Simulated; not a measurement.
# CuSeO4 (element-swapped structure): how the settings move a single-point run, part 2 of 2

Question: which choices in the input matter for CuSeO4 (element-swapped structure)?

Reference level DFT PBE, plane waves, PAW, scalar-relativistic, collinear spin. Earlier steps stand in the parts before.

### 5 Changed: occupations.width 0.025

input.yaml

```yaml
crystal:
  lattice:
    - [0.0, 3.690757, 3.690757]
    - [3.690757, 0.0, 3.690757]
    - [3.690757, 3.690757, 0.0]
  atoms:
    - { symbol: Se, position: [0.0, 0.0, 0.0] }
    - { symbol: O, position: [0.88, 0.88, 0.88] }
    - { symbol: O, position: [0.88, 0.88, 0.36] }
    - { symbol: O, position: [0.36, 0.88, 0.88] }
    - { symbol: O, position: [0.88, 0.36, 0.88] }
    - { symbol: Cu, position: [0.75, 0.75, 0.75], spin: 0.6 }
kpoints:
  mp_grid: { grid: [4, 4, 4], shift: [0, 0, 0] }
magnetization:
  spin_polarized: true
scf:
  occupations: { method: fermi_dirac, width: 0.025 }
hamiltonian:
  pseudopotentials: { kind: paw }
  xc: pbe
basis:
  ecutwfc: 420
output:
  forces: true
  stress: true
  eigenvalues: true
  write_density: true
  write_potential: true
  elf: true
  volumetric_format: npy
```

Run with:

```sh
dft run input.yaml --threads 1 --pin off --max-ram 2560MiB --backend cpu --events-out ev --progress --plain --runs-dir out
```

Standard output, cut to the lines that bear on the results:

```text
Warning: RAYON_NUM_THREADS=1 ignored (pool sized by the plan → 1); use --threads N
[...]
Pseudopotentials: kind: paw
Pseudopotential: Se, paw, valence charge 16, recommended cutoff 420 eV (normal), Se.paw
Pseudopotential: O, paw, valence charge 6, recommended cutoff 420 eV (normal), O.paw
Pseudopotential: Cu, paw, valence charge 19, recommended cutoff 420 eV (normal), Cu.paw
Functional definition: PBE
[...]
Crystal: 6 atoms, lattice volume = 100.549 Å³
Basis set: ecut = 420 eV, 1989 PW (Γ), exchange–correlation on 72×72×72 points (8 copies of the dense FFT grid, shifted against one another)
Bands: 36, of which v1, the nominal top of the filled ones, is band 30 counted from 1 (29 counted from 0)
Symmetry: 24 space group operations
Space group: F-43m (ITA 216), of the structure as read, at distance tolerance 4.7e-5 Å
Magnetic group: BNS 216.74 (UNI 1576), of the structure as read, at distance tolerance 4.7e-5 Å
k-points: 8 of 64 (time reversal used)
[...]
Starting moments: Σ|m| = 0.6 μB on 1 of 6 sites
[...]
WARN: The input density's exchange-correlation potential varies sharply where the density is thin. Do not read a vacuum level from v_tot or v_xc, or from such a field of the output density. On a cell that repeats whose density bears no net charge and no dipole along the vacuum's axis use [...]
Spin contamination: 0.0016 ħ² per cell (⟨S²⟩ above its minimum at these occupations)
Per-site moments (μB) at R_I (Å): [(0.0025528411154729096, 0.6328652855966582), (0.06404124074969737, 0.6328652855966582), (0.06404124074969778, 0.6328652855966584), (0.06404124074969764, 0.6328652855966584), (0.06404124074969762, 0.6328652855966584), (0.6194219614339245, 0.6856040593963796)]
Free energy (F): -14352.202101 eV
[...]
E sigma→0 (E₀):  -14352.196774 eV
Entropy (-TS):   -0.010654 eV (-1.776 meV/atom)
Fermi energy:    4.115828 eV
[...]
--- Forces (eV/Å), atoms counted from 1 ---
  atom   1  Se    -0.00000000     0.00000000     0.00000000
  atom   2  O     -0.47111185    -0.47111185    -0.47111185
  atom   3  O      0.47111185     0.47111185    -0.47111185
  atom   4  O     -0.47111185     0.47111185     0.47111185
  atom   5  O      0.47111185    -0.47111185     0.47111185
  atom   6  Cu     0.00000000    -0.00000000     0.00000000
[...]
--- Stress (GPa, compression-positive) ---
       47.734583       0.000000      -0.000000
        0.000000      47.734583      -0.000000
       -0.000000      -0.000000      47.734583
  P = ⅓ Tr σ = 47.7346 GPa (477.346 kbar)
--- Band table (eV; the first three rows and the last of 16) ---
[...]
```

It took 5.1 s on 1 thread of Intel Xeon 6975P-C (Granite Rapids), shared host; peak memory 0.42 GiB.

Changing the smearing moves the energy by +0.9 meV/atom (σ→0 values).

### 6 Variant: starting moments

input.yaml

```yaml
crystal:
  lattice:
    - [0.0, 3.690757, 3.690757]
    - [3.690757, 0.0, 3.690757]
    - [3.690757, 3.690757, 0.0]
  atoms:
    - { symbol: Se, position: [0.0, 0.0, 0.0], spin: 1.0 }
    - { symbol: O, position: [0.88, 0.88, 0.88], spin: -2.0 }
    - { symbol: O, position: [0.88, 0.88, 0.36], spin: 2.0 }
    - { symbol: O, position: [0.36, 0.88, 0.88], spin: -4.0 }
    - { symbol: O, position: [0.88, 0.36, 0.88], spin: -4.0 }
    - { symbol: Cu, position: [0.75, 0.75, 0.75], spin: -2.0 }
kpoints:
  mp_grid: { grid: [4, 4, 4], shift: [0, 0, 0] }
magnetization:
  spin_polarized: true
scf:
  occupations: { method: fermi_dirac, width: 0.0754 }
hamiltonian:
  pseudopotentials: { kind: paw }
  xc: pbe
basis:
  ecutwfc: 420
output:
  forces: true
  stress: true
  eigenvalues: true
```

Run with:

```sh
dft run input.yaml --threads 1 --pin off --max-ram 2560MiB --backend cpu --events-out ev --progress --plain --runs-dir out
```

Standard output, cut to the lines that bear on the results:

```text
Warning: RAYON_NUM_THREADS=1 ignored (pool sized by the plan → 1); use --threads N
[...]
[... 5 set-up lines as earlier in the session ...]
[...]
Crystal: 6 atoms, lattice volume = 100.549 Å³
Basis set: ecut = 420 eV, 1989 PW (Γ), exchange–correlation on 72×72×72 points (8 copies of the dense FFT grid, shifted against one another)
Bands: 45, of which v1, the nominal top of the filled ones, is band 30 counted from 1 (29 counted from 0)
Symmetry: 2 space group operations
Space group: Cm (ITA 8), of the structure as read, at distance tolerance 4.7e-5 Å
Magnetic group: BNS 8.32 (UNI 39), of the structure as read, at distance tolerance 4.7e-5 Å
[...]
Free energy (F): -14352.230639 eV
[...]
E sigma→0 (E₀):  -14352.202311 eV
Entropy (-TS):   -0.056656 eV (-9.443 meV/atom)
Fermi energy:    4.099193 eV
[...]
--- Forces (eV/Å), atoms counted from 1 ---
  atom   1  Se     0.00001514     0.00001514    -0.00000906
  atom   2  O     -0.46131276    -0.46131276    -0.46129584
  atom   3  O      0.46129854     0.46129854    -0.46128941
  atom   4  O     -0.46128271     0.46127475     0.46128984
  atom   5  O      0.46127475    -0.46128271     0.46128984
  atom   6  Cu     0.00000004     0.00000004    -0.00003362
[...]
--- Stress (GPa, compression-positive) ---
       47.754544       0.000272      -0.000080
        0.000272      47.754544      -0.000080
       -0.000080      -0.000080      47.754540
  P = ⅓ Tr σ = 47.7545 GPa (477.545 kbar)
--- Band table (eV; the first three rows and the last of 48) ---
[...]
```

Wall time 16 s (1 thread of Intel Xeon 6975P-C (Granite Rapids), shared host); peak memory 0.51 GiB.

The changed input (spin start) leaves the energy the same to the digits printed. Cost: 16 SCF cycles against 11, 16 s against 4.1 s.

### 7 All runs together

This closing draws on all 2 parts.

```
                                                                            run     ending        energy change  pressure (GPa)  abs. moment (μB)  force (eV/Å)  cycles   time
                                                                      reference  converged                    0            47.8              1.02          0.80      11  4.1 s
                                                               1: chi_scale 0.0  converged         0.0 meV/atom            47.8              1.02          0.80      16    5 s
2: pseudopotentials.kind nc, pseudopotentials.accuracy standard, ecutwfc 550 eV  converged       not comparable            52.8              0.92          1.72      11  4.9 s
                                                     3: occupations.width 0.025  converged  +0.9 meV/atom (σ→0)            47.7              1.02          0.82      11  5.1 s
                                                            4: starting moments  converged         0.0 meV/atom            47.8              1.02          0.80      16   16 s
```

Times don't compare one to one where runs were asked for different outputs or read a saved state (see the inputs); cycles may leave out searches for a lower state.

Residual by cycle in the longest SCF loop of each run; runs are numbered as in the table. The quantity is the density residual dr2, in eV.

```
cycle  reference   run 1    run 2   run 3    run 4
    1       16.2    30.6     28.7    16.1     19.9
    2       5.23    6.57       12    5.22     5.03
    4      0.207   0.214    0.117   0.199    0.165
    5     0.0784  0.0259  0.00468  0.0636   0.0647
    6     0.0244   0.017   3.1e-4  0.0163    0.048
    8     1.7e-6  5.6e-4   1.4e-5  1.7e-6  0.00117
    9     2.7e-7  8.0e-5   8.8e-7  1.4e-7    0.462
   11     1.0e-9  1.0e-6   7.7e-9  1.4e-9  0.00209
   12          -  8.2e-8        -       -   1.8e-4
   13          -  2.4e-5        -       -   2.4e-5
   15          -  2.8e-8        -       -   6.4e-8
   16          -  2.8e-8        -       -   8.4e-9
```

**Reading.** Run 2 ran under the cutoff that the potentials recommend, as the log warns, so basis error is mixed into its values. The structure is not at rest: the sound run finds 48 GPa, so these are no properties of the relaxed crystal. 

Caveats on the reference run: its magnetic state comes from one start and may not be the lowest; the structure is made up and not relaxed.
